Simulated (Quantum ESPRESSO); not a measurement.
Wanted: the native input for a Quantum ESPRESSO 7.5 run.

| Property | Result |
| --- | --- |
| Task | work function |
| Functional | PBE |
| Potentials or basis | PseudoDojo 0.4.1 SR PBE standard |
| Cutoff | 898 eV |
| Density cutoff | 3592 eV |
| k mesh | 9 × 5 × 1 |
| Occupations | fermi-dirac, width 0.01 eV |
| Spin | no spin polarisation |
| Boundary across the vacuum | none |
| Mixing mode | local-TF |
| Mixing beta | 0.3 |
| Most SCF iterations | 150 |
| SCF threshold | 2e-09 Ry |

ZrP, a sheet with vacuum:

```xyz
2
Lattice="2.8170 0.0000 0.0000 0.0000 5.0300 0.0000 0.0000 0.0000 23.8000" Properties=species:S:1:pos:R:3 pbc="T T T"
Zr    0.0000    2.5150    7.0001
P     0.0000    0.0000    7.0001
```

The cell was built by a generator and needn't be a form met in nature.

One way to write it, as run:

pw.in

```
&CONTROL
  calculation = 'scf'
  prefix = 'pwscf'
  outdir = './tmp'
  pseudo_dir = './pseudo'
  tprnfor = .true.
  disk_io = 'low'
/
&SYSTEM
  ibrav = 0
  celldm(1) = 8
  nat = 2
  ntyp = 2
  ecutwfc = 66
  nbnd = 15
  occupations = 'smearing'
  smearing = 'fd'
  degauss = 0.00073499
/
&ELECTRONS
  conv_thr = 2d-09
  electron_maxstep = 150
  mixing_beta = 0.3
  mixing_mode = 'local-TF'
/
ATOMIC_SPECIES
Zr    91.2240 Zr.upf
P     30.9738 P.upf
CELL_PARAMETERS alat
  0.6654174494762   0.0000000000000   0.0000000000000
  0.0000000000000   1.1881700251738   0.0000000000000
  0.0000000000000   0.0000000000000   5.6219352207617
ATOMIC_POSITIONS crystal
Zr     0.0000000000    0.5000000000    0.2941200000
P      0.0000000000    0.0000000000    0.2941200000
K_POINTS automatic
9 5 1 0 0 0
```

pp_density.in

```
&INPUTPP
  prefix = 'pwscf'
  outdir = './tmp'
  filplot = 'density.dat'
  plot_num = 0
/
&PLOT
  nfile = 1
  filepp(1) = 'density.dat'
  iflag = 3
  output_format = 6
  fileout = 'density.cube'
/
```

pp_potential.in

```
&INPUTPP
  prefix = 'pwscf'
  outdir = './tmp'
  filplot = 'potential.dat'
  plot_num = 11
/
&PLOT
  nfile = 1
  filepp(1) = 'potential.dat'
  iflag = 3
  output_format = 6
  fileout = 'potential.cube'
/
```

pp_elf.in

```
&INPUTPP
  prefix = 'pwscf'
  outdir = './tmp'
  filplot = 'elf.dat'
  plot_num = 8
/
&PLOT
  nfile = 1
  filepp(1) = 'elf.dat'
  iflag = 3
  output_format = 6
  fileout = 'elf.cube'
/
```

Potentials or basis: PseudoDojo 0.4.1 SR PBE standard.

Launch:

```sh
$ OMP_NUM_THREADS=1 mpirun -n 2 pw.x -nk 2 -in pw.in > pw.out
$ OMP_NUM_THREADS=1 mpirun -n 1 pp.x -in pp_density.in > pp_density.out
$ OMP_NUM_THREADS=1 mpirun -n 1 pp.x -in pp_potential.in > pp_potential.out
$ OMP_NUM_THREADS=1 mpirun -n 1 pp.x -in pp_elf.in > pp_elf.out
```

Results of the run:

The band gap on the k mesh is none (metal or under the smearing width). The work function of the upper face is 3.91 eV and the work function of the lower face is 3.91 eV.

Run time: 5.7 min on 2 MPI ranks on Intel(R) Xeon(R) Processor @ 2.50GHz (Skylake/Cascade Lake) (shared host), peak memory 0.56 GiB a rank.
